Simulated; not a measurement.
## ScAu2: single run

The input file (plane waves):

```yaml
crystal:
  lattice:
    - [0.0, 4.0813, 0.0]
    - [4.0813, 0.0, 0.0]
    - [2.04065, 2.04065, -4.969856]
  atoms:
    - { symbol: Au, position: [0.75, 0.25, 0.5] }
    - { symbol: Au, position: [0.25, 0.75, 0.5] }
    - { symbol: Sc, position: [0.0, 0.0, 0.0] }
  symmetry: { tolerance: 0.0003 }
kpoints:
  mp_grid: { grid: [1, 1, 1], shift: [0, 0, 0] }
magnetization:
  spin_polarized: false
scf:
  occupations: { method: fermi_dirac, width: 0.031 }
  max_iter: 60
hamiltonian:
  pseudopotentials: { kind: paw }
  xc: pbe
basis:
  ecutwfc: 420
output:
  forces: true
  stress: true
  eigenvalues: true
```

Launch command:

```bash
dft run input.yaml --threads 1 --pin off --max-ram 2560MiB --backend cpu --events-out ev --progress --plain --runs-dir out
```

Origin of the cell: a known structure type with other elements, at an estimated volume, so it need not be a known compound.

Output (shortened):

```
Pseudopotentials: kind: paw
Pseudopotential: Au, paw, valence charge 19, recommended cutoff 420 eV (normal), Au.paw
Pseudopotential: Sc, paw, valence charge 11, recommended cutoff 420 eV (normal), Sc.paw
Functional definition: PBE
  exchange = pbe_x(kappa = kappa, mu = beta*pi^2/3)
  correlation = pbe_c(beta = beta)
Crystal: 3 atoms, lattice volume = 82.783 Å³
Basis set: ecut = 420 eV, 1637 PW (Γ), exchange–correlation on 60×60×80 points (8 copies of the dense FFT grid, shifted against one another)
Bands: 30, of which v1, the nominal top of the filled ones, is band 25 counted from 1 (24 counted from 0)
Symmetry: 16 space group operations
Space group: I4/mmm (ITA 139), of the structure as read, at distance tolerance 1.3e-3 Å
k-points: 1
[… 4 lines left out …]
Initial density: superposition of atomic densities (neutral atoms: chi_scale 0, normalization atom), corrected by the library's trained network
Functional: x = pbe(κ = 0.804, μ = 0.219515), c = pbe(β = 0.066725)
SCF iter   1: F=—  HF=-28432.847364 eV  Δρ=8.25e-2  dr2=9.69e0
SCF iter   2: F=—  HF=-28432.650138 eV  Δρ=9.22e-2  dr2=4.91e0
SCF iter   3: F=—  HF=-28431.514985 eV  Δρ=3.10e-2  dr2=7.72e-1
SCF iter   4: F=—  HF=-28431.522388 eV  Δρ=1.32e-2  dr2=1.91e-1
[… 6 lines left out …]
SCF iter  11: F=—  HF=-28431.476663 eV  Δρ=4.30e-5  dr2=2.31e-6
SCF iter  12: F=—  HF=-28431.476622 eV  Δρ=1.25e-5  dr2=2.17e-7
SCF iter  13: F=—  HF=-28431.476622 eV  Δρ=9.65e-6  dr2=1.36e-7
SCF iter  14: F=-28431.476622 eV  HF=-28431.476622 eV  Δρ=7.54e-6  dr2=8.37e-8
SCF 1 converged in 14 iterations: F = -28431.476622 eV  dr2 = 8.37e-8
SCF converged after 14 iterations
Free energy (F): -28431.476622 eV
Harris-Foulkes:  -28431.476622 eV  (|F-HF|=6.50e-8)
Internal energy: -28431.407713 eV  (E = F + TS)
E sigma→0 (E₀):  -28431.442167 eV
Entropy (-TS):   -0.068909 eV (-22.970 meV/atom)
[… 15 lines left out …]
  Σ components = -28431.476622   (vs F -28431.476622, Δ=0.00e0)
--- Forces (eV/Å), atoms counted from 1 ---
  atom   1  Au    -0.000000     0.000000     0.000000
  atom   2  Au    -0.000000     0.000000    -0.000000
  atom   3  Sc    -0.000000    -0.000000    -0.000000
  max |Σ_I F_I| component: 0.0 eV/Å
--- Stress (GPa, compression-positive) ---
      -10.068487      -0.000000      -0.000000
       -0.000000     -10.068487      -0.000000
       -0.000000      -0.000000      13.161187
  P = ⅓ Tr σ = -2.3253 GPa (-23.253 kbar)
```

Question: What went wrong?

Answer: It holds one k-point for a small cell: `kpoints.mp_grid.grid` typed as [1, 1, 1]. The run converged. Its numbers aren't properties of the system.

Time: 0.83 s on 1 thread of Intel(R) Xeon(R) Platinum 8488C (Sapphire Rapids), with other jobs on the host, peak memory 0.36 GiB, from the program's own first density.
